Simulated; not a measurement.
This SnSeS structure is the end of a relaxation. The cell was found from a structure generator's guess, not taken from experiment.

All numbers below come from DFT PBE, scalar-relativistic, plane waves, PAW. Cutoff 420 eV, Γ-centred mesh, Gaussian smearing, no spin polarisation.

```xyz
3
Lattice="4.0246 0.0000 0.0000 0.0000 4.0246 0.0000 0.0000 0.0000 5.0028" Properties=species:S:1:pos:R:3 pbc="T T T"
Sn    0.0000    0.0000    2.5014
Se    2.0123    2.0123    2.5014
S     0.0000    0.0000    0.0000
```

The zero of energy is the elements' standard structures at the same level; no fitted shifts are applied. The references include grey tin.

(1) What space group does it have?

(2) How far does it lie from the elements in energy?

(3) Is it a metal?

Results:

(1) P4/mmm (No. 123). Conventional cell: a = 4.025 Å, c = 5.003 Å. Around Sn lie 2 S at 2.50 Å and 4 Se at 2.85 Å; around Se lie 4 Sn at 2.85 Å; S is surrounded by 2 Sn at 2.50 Å.

(2) +0.14 eV/atom. The separate elements lie lower, so it is unstable against them.

(3) Yes, bands cross the Fermi level on the 12×12×10 mesh.

The last run used a 12×12×10 mesh (in the run's order of axes) for its 3-atom cell and Gaussian smearing of 0.10 eV. The reference forms of S and Se are held partly by dispersion forces, which this level lacks. A structure relaxed within its symmetry needn't be a true minimum. Another cell of SnSeS relaxed alike, in Amm2, lies 0.43 eV/atom lower, so this cell isn't the stable form at this level.

Wall times with 3 atoms in the input, where recorded: PBE single point, 1.4 s; PBE cell relaxation (3 runs), 5.6 to 51 s each. They ran on one thread of Intel Xeon 6975P-C (Granite Rapids). Launch command of the longest: `dft run input.yaml --threads 1 --pin off --max-ram 3072MiB --backend cpu --events-out ev --progress --plain --runs-dir out`. The times give a sense of scale, and aren't a controlled comparison. The hosts were shared, and the program was a development build.
